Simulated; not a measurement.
The elements of this relaxed trial crystal are hidden behind letters.

```
lattice vectors (Å)
   2.2051    1.2731   17.9850
  -2.2051    1.2731   17.9850
   0.0000   -2.5462   17.9850
fractional positions
X 0.0003 0.0003 0.0003
X 0.3995 0.3995 0.3995
Z 0.7995 0.7995 0.7995
Z 0.2000 0.2000 0.2000
Z 0.6005 0.6005 0.6005
Q 0.0501 0.0501 0.0501
Q 0.4493 0.4493 0.4493
Q 0.8497 0.8497 0.8497
Q 0.2502 0.2502 0.2502
Q 0.6508 0.6508 0.6508
```

Computed with an electronic-structure code, DFT PBE, scalar-relativistic, plane waves, PAW. Plane waves to 420 eV, a 12×12×12 mesh through Γ for the 10-atom cell and 0.10 eV Gaussian smearing; no spin polarisation.

```
Space group                                  : R3m (No. 160)
Conventional cell                            : a = 4.410 Å, c = 53.955 Å
Volume per atom                              : 30.29 Å³
Density                                      : 6.70 g/cm³
Formation energy                             : −0.38 eV/atom
Gap on the 12×12×12 mesh of the 10-atom cell : 0 eV (the bands meet within 0.015 eV)
```

Energies are uncorrected and count from the elements' standard states at the same level.

Q: X is a d-block element of period 5, Z is a d-block element of period 6 and Q is a p-block element of period 4. Which elements are they?

A: X = Cd, Z = Hg, Q = Se, so the formula is Cd2Hg3Se5. Density times volume gives a mean mass of 6.70 × 30.29/1.6605 = 122.2 u per atom, and this set has 122.1 u. Among the elements that the hints allow, noble gases aside, only these give it. Cd on its first site is surrounded by 4 Se at 2.69 Å; around Hg on its first site lie 4 Se at 2.70–2.71 Å; Se on its first site is surrounded by 4 Cd at 2.69 Å; 7 more sites not described.

Spin–orbit coupling, which can matter for Hg, is left out. A structure relaxed within its symmetry needn't be a true minimum.

Wall times with 10 atoms in the input, where recorded: PBE single point, 35 s; PBE cell relaxation (2 runs), 3.7 to 22 min each. They ran on 4 threads of Intel Xeon at 2.5 GHz (Skylake/Cascade Lake). Launch command: `dft run input.yaml --threads 4 --pin off --max-ram 8192MiB --backend cpu --events-out ev --progress --plain --runs-dir out`. The times give a sense of scale, and aren't a controlled comparison. The hosts were shared with other jobs. The program was a development build.
